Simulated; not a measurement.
# Calculated with an electronic-structure code: Ca2CuCl2O2, relaxation

Launch command:

```bash
dft run input.yaml --threads 2 --pin off --max-ram 2560MiB --backend cpu --events-out ev --progress --plain --runs-dir out
```

input.yaml:

```yaml
crystal:
  lattice:
    - [0.0, 3.729746, 0.0]
    - [3.729746, 0.0, 0.0]
    - [1.864873, 1.864873, -8.30843]
  atoms:
    - { symbol: Cu, position: [0.0, 0.0, 0.0] }
    - { symbol: O, position: [0.5, 0.0, 0.0] }
    - { symbol: O, position: [0.0, 0.5, 0.0] }
    - { symbol: Ca, position: [0.4097, 0.4097, 0.1806] }
    - { symbol: Ca, position: [0.5903, 0.5903, 0.8194] }
    - { symbol: Cl, position: [0.1707, 0.1707, 0.6586] }
    - { symbol: Cl, position: [0.8293, 0.8293, 0.3414] }
  symmetry: { tolerance: 0.0003 }
kpoints:
  mp_grid: { grid: [6, 6, 6], shift: [0, 0, 0] }
magnetization:
  spin_polarized: false
scf:
  occupations: { method: fermi_dirac }
  lower_state_search: "off"
hamiltonian:
  pseudopotentials: { kind: paw }
  xc: pbesol
basis:
  ecutwfc: 420
  fft_grid_basis: typed
relax:
  max_steps: 80
  cell: { p_target: 0.0 }
  f_tol: 0.03
output:
  forces: true
  stress: true
  eigenvalues: true
  bader: true
  populations: true
  elf: true
  write_potential: true
  volumetric_format: npy
  dos:
    e_range: [-12, 8]
    de: 0.05
    projected: { site_lists: { Ca: [Ca], Cl: [Cl], Cu: [Cu], O: [O] } }
checkpoint:
  read: saved_state
```

Origin of the cell: a known structure type with other elements, at an estimated volume, so it need not be a known compound.

The smearing width isn't typed, so it takes its default of 0.1 eV.

The saved state is a converged single point of the same cell.

Steps («new basis» is an SCF on plane waves selected anew at the same cell):

```csv
step,ΔF (meV/atom),max force component (eV/Å),P (GPa),volume (Å³),SCF iterations,step was
1,0.0,0.976,3.45,115.58,7,accepted
2,-13.9,0.338,1.03,115.81,8,accepted
3,-20.5,0.026,-0.11,114.65,7,accepted
4,-24.8,0.155,-0.07,110.13,7,accepted
5,-25.6,0.028,-0.16,109.82,6,accepted
6,-25.7,0.006,-0.02,109.61,6,accepted
7,-25.7,0.000,-0.01,109.57,6,accepted
8,-25.6,0.001,-0.03,109.57,7,new basis
9,-25.7,0.027,0.07,108.80,7,rejected
10,-25.7,0.001,-0.05,109.33,9,accepted
11,-25.7,0.000,0.00,109.25,6,accepted
12,-25.7,0.000,-0.01,109.25,6,new basis
```

The starting structure.

Space group I4/mmm (No. 139); the run's cell has a = 3.730 Å, b = 3.730 Å, c = 8.717 Å, α = 77.65°, β = 77.65°, γ = 90.00°. Shortest distances: Cu–O 1.86 Å, Ca–O 2.39 Å, O–O 2.64 Å, Cl–Cu 2.84 Å, Ca–Cl 2.96 Å, Ca–Ca 3.00 Å.

The relaxed structure.

Space group I4/mmm (No. 139); the run's cell has a = 3.823 Å, b = 3.823 Å, c = 7.950 Å, α = 76.09°, β = 76.09°, γ = 90.00°. Shortest distances: Cu–O 1.91 Å, Ca–O 2.46 Å, O–O 2.70 Å, Cl–Cu 2.73 Å, Ca–Cl 2.95 Å, Ca–Ca 3.11 Å.

```yaml
crystal:
  lattice:
    - [0.00000, 3.82276, 0.00000]
    - [3.82276, 0.00000, 0.00000]
    - [1.91138, 1.91138, -7.47625]
  atoms:
    - { symbol: Cu, position: [0.00000, 0.00000, 0.00000] }
    - { symbol: O, position: [0.50000, 0.00000, 0.00000] }
    - { symbol: O, position: [0.00000, 0.50000, 0.00000] }
    - { symbol: Ca, position: [0.39590, 0.39590, 0.20819] }
    - { symbol: Ca, position: [0.60410, 0.60410, 0.79181] }
    - { symbol: Cl, position: [0.18272, 0.18272, 0.63455] }
    - { symbol: Cl, position: [0.81728, 0.81728, 0.36545] }
```

| Property | Result |
| --- | --- |
| Free energy lowered by | 25.7 meV/atom |
| Volume change | -5.47 % |
| Final pressure | -0.01 GPa |
| Relaxation steps listed | 12 |
| Formation energy (elements under the same functional, gases as molecules, uncorrected) | -2.130 eV/atom |

Caveats: no moments, though an odd count or open d shells may carry them; the relaxation held the start's symmetry, so the end may be a saddle point.

Time: 52 s of wall time on 2 CPU thread(s) of a shared host, from a saved density.
